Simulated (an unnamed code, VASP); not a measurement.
**HfS2 in VASP and in the unnamed code**

```
Hf S
1.0
     3.62233    0.00000    0.00000
    -1.81116    3.13703    0.00000
     0.00000    0.00000   32.00000
Hf S
1 2
Cartesian
  0.0000 0.0000 16.0000
  0.0000 2.0914 17.4528
  1.8112 1.0457 14.5472
```

The cell was built by a generator and needn't be a form met in nature.

Alike in both runs: functional PBE; dispersion D3(BJ); k mesh 6 × 6 × 1; occupations gaussian, width 0.1 eV; no spin polarisation.

The unnamed code relaxed the structure, and its values are those at the end. VASP's run is a single point on that final structure, the one shown.

|  | VASP | unnamed code |
| --- | --- | --- |
| version | VASP 6.6.1 | unnamed code |
| potentials or method | VASP PAW PBE potentials, release 64 (Hf_pv, S) | scalar-relativistic, plane waves, PAW |
| plane-wave cutoff (eV) | 520 | 420 |
| valence electrons in the cell | 22 | 38 |

The unnamed code gave:

| Quantity | Value |
| --- | --- |
| gap on the k mesh at the Fermi level (eV) | 1.22 |
| least direct gap on the mesh (eV) | 2.05 |
| rms of the force components (eV/Å) | 0.000 |

Problem. What did VASP give for the same quantities?

Solution. gap on the k mesh at the Fermi level (eV): 1.24; least direct gap on the mesh (eV): 2.07; rms of the force components (eV/Å): 0.031.

The two sets of potentials don't hold the same shells in valence.

Caveats: spin-orbit coupling is left out, which moves the levels of the heavy elements. A hybrid or GW would open this gap; PBE tends to underestimate it.

How long it took:

|  | VASP | unnamed code |
| --- | --- | --- |
| wall time | not given | 11 s |
| run on | 1 core | 4 threads |
| processor | Intel Xeon Platinum 8259CL (Skylake/Cascade Lake) | Arm Neoverse V1 |
| launch command | `mpirun -np 1 vasp_std > vasp.out` | `dft run input.yaml --threads 4 --pin off --max-ram 12288MiB --backend cpu --events-out ev --progress --plain --runs-dir out` |

Each time is that of a single run on a shared host, so it is rough. The unnamed code's time covers its whole relaxation, of 6 steps. The unnamed code was a development build.
